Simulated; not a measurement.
**Reading a calculation: KCmS2 in the NaFeO2-type structure**

Computed with an electronic-structure code (plane waves, PAW, 420 eV cutoff): PBE, scalar-relativistic, collinear spin, 6×6×3 k-mesh, Gaussian smearing of 0.05 eV. The datasets are the program's generated set soft_2.

The cell came from substitution into a structure type; whether the compound takes it is for experiment to say.

The relaxed structure (symmetry read at 0.01 Å). Symmetry: R-3m, No. 166, trigonal system. Conventional cell: a = 4.139 Å, b = 4.139 Å, c = 22.104 Å, α = 90.00°, β = 90.00°, γ = 120.00°. K (site symmetry -3m) has 6 S at 3.24 Å as nearest neighbours. Cm (site symmetry -3m) is surrounded by 6 S at 2.82 Å. S (site symmetry 3m) is surrounded by 3 Cm at 2.82 Å and 3 K at 3.24 Å. (Neighbours are counted to 15 % beyond the shortest distance.)

Results at this level of theory:

```
Volume                                       : 27.33 Å³/atom
Band gap                                     : 1.96 eV
Smallest direct gap                          : 2.04 eV (over both spins)
Magnetic state                               : antiferromagnetic
Site spin moments                            : Cm 6.61, -6.61 μB
Spin moment of the cell                      : 0.00 μB
Bader charges                                : K 0.79; Cm 1.75; S -1.27 e
f electrons (orthogonalised atomic orbitals) : Cm 7.20
```

Formal charges K⁺, Cm³⁺, S²⁻ leave Cm³⁺ with an open 5f⁷ shell. A part-filled shell gives a gap only if something splits it: here on each such atom exchange fills one spin channel and leaves the other empty, so the half-filled shell acts almost as a closed one, and the gap is 1.96 eV.

Q: What kind of gap is it?

A: It is indirect: 1.96 eV, against 2.04 eV for the smallest direct gap. Within 0.6 eV of the edges the projected states are 69 % S 3p at the top of the valence band and 92 % Cm 5f at the bottom of the conduction band. Without a U the empty f levels lie too low, so this edge is partly the functional's doing; with a U it could pass to the Cm d band and the gap widen.

Q: What moment should the f shell carry?

A: Hund's first rule gives Cm³⁺ with 7 f electrons 7 unpaired spins, a spin moment of 7 μB; the run has 6.61 μB on Cm (atomic spheres) and 7.20 f electrons on orthogonalised orbitals. The moment is close to the ion's, so in this run the shell is localised and nearly fully polarised.

Q: What fixes the bond lengths?

A: Shannon's ionic radii give a check on the bond lengths: K⁺ with 6 neighbours 1.38 Å + S²⁻ 1.84 Å = 3.22 Å against a computed mean of 3.24 Å; Cm³⁺ with 6 neighbours 0.97 Å + S²⁻ 1.84 Å = 2.81 Å against a computed mean of 2.82 Å. Sums and bonds agree within 3 %, so ion sizes set the bond lengths.

Bader charges against formal ones: K +0.79 (+1), Cm +1.75 (+3), S −1.27 (−2). The cations give up 64 % of the formal charge; Bader charges stay under formal ones because the anions' density reaches into the cations' basins, the more so the higher the formal charge and the softer the anion.

Semilocal functionals without a U place occupied f levels too high and empty ones too low, so gaps that touch them come out too small. For elements this heavy, spin–orbit coupling would shift levels and gaps; it isn't included here. The run wasn't fully tested for a lower electronic state. Site moments are of spin, integrated over atomic spheres.

A run of the calculation behind this (8 atoms in its input, 2 SCF iterations) took 3.5 min (wall time) on 2 threads of Arm Neoverse V1, with a peak memory of 2.2 GiB. Command: `dft run input.yaml --threads 2 --pin off --max-ram 3072MiB --backend cpu --events-out ev --progress --plain --runs-dir out`. The host was shared with other jobs. The program was a development build.
